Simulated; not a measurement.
The calculation used DFT PBE, scalar-relativistic, plane waves, PAW. Settings: cutoff 420 eV, Γ-centred meshes spaced at most about 0.3 Å⁻¹, and about 0.25 Å⁻¹ or finer for metals (2π included), Gaussian smearing. No spin polarisation in the final relaxations.

These are static total energies at zero pressure. All come from trial cells, and lower structures may exist.

Task: These unrelaxed guesses for MgSe5 are each relaxed within their symmetry. Order them by the energy at which they end, lowest first.
A.

```
Mg Se
1.0
     4.53166    0.00000    0.00000
    -2.26583    3.92453    0.00000
     0.00000    0.00000    9.54333
Mg Se
1 5
Cartesian
  0.0000 0.0000 4.7717
  0.0000 2.6164 0.0000
  2.2658 1.3082 0.0000
  0.0000 0.0000 0.0000
  0.0000 0.0000 6.6934
  0.0000 0.0000 2.8500
```

B.

```
Mg Se
1.0
     0.00000    4.24764    4.24764
     4.24764    0.00000    4.24764
     4.24764    4.24764    0.00000
Mg Se
1 5
Direct
  0.00000 0.00000 0.00000
  0.12500 0.62500 0.62500
  0.62500 0.62500 0.62500
  0.62500 0.12500 0.62500
  0.62500 0.62500 0.12500
  0.25000 0.25000 0.25000
```

C.

```
Mg Se
1.0
     2.72734    1.57463    5.11795
    -2.72734    1.57463    5.11795
     0.00000   -3.14926    5.11795
Mg Se
1 5
Direct
  0.00000 0.00000 0.00000
  0.66930 0.66930 0.66930
  0.33070 0.33070 0.33070
  0.50000 0.17365 0.82635
  0.82635 0.50000 0.17365
  0.17365 0.82635 0.50000
```

D.

```
Mg Se
1.0
     4.86356    0.00000    0.00000
    -2.43178    4.21196    0.00000
     0.00000    0.00000    7.44817
Mg Se
1 5
Direct
  0.33333 0.66667 0.50000
  0.00000 0.00000 0.00000
  0.33333 0.66667 0.73676
  0.33333 0.66667 0.26324
  0.66667 0.33333 0.15683
  0.66667 0.33333 0.84317
```

Result: C (ends in R32, 0 meV/atom), D (ends in P-6m2, 62 meV/atom), B (ends in F-43m, 0.53 eV/atom), A (ends in P6/mmm, 0.64 eV/atom).

Weakly bound directions are ill-defined at this level, which has no dispersion term (P-6m2), and this can change margins and order among such cells. A magnetic state wasn't ruled out in cells without spin, among them R32, F-43m, P6/mmm. Cells relaxed within their symmetry can be saddle points. Some types were kept out of the candidates beforehand, so the set may lack a known form.

Cost: 4 of the runs behind this (PBE cell relaxation; inputs of 6 atoms) took 45 s to 3.9 min of wall time each, on one thread of Intel Xeon at 2.7 GHz. Launch command: `dft run input.yaml --threads 1 --pin off --max-ram 2560MiB --backend cpu --events-out ev --progress --plain --runs-dir out`. The hosts were shared, and the program was a development build.
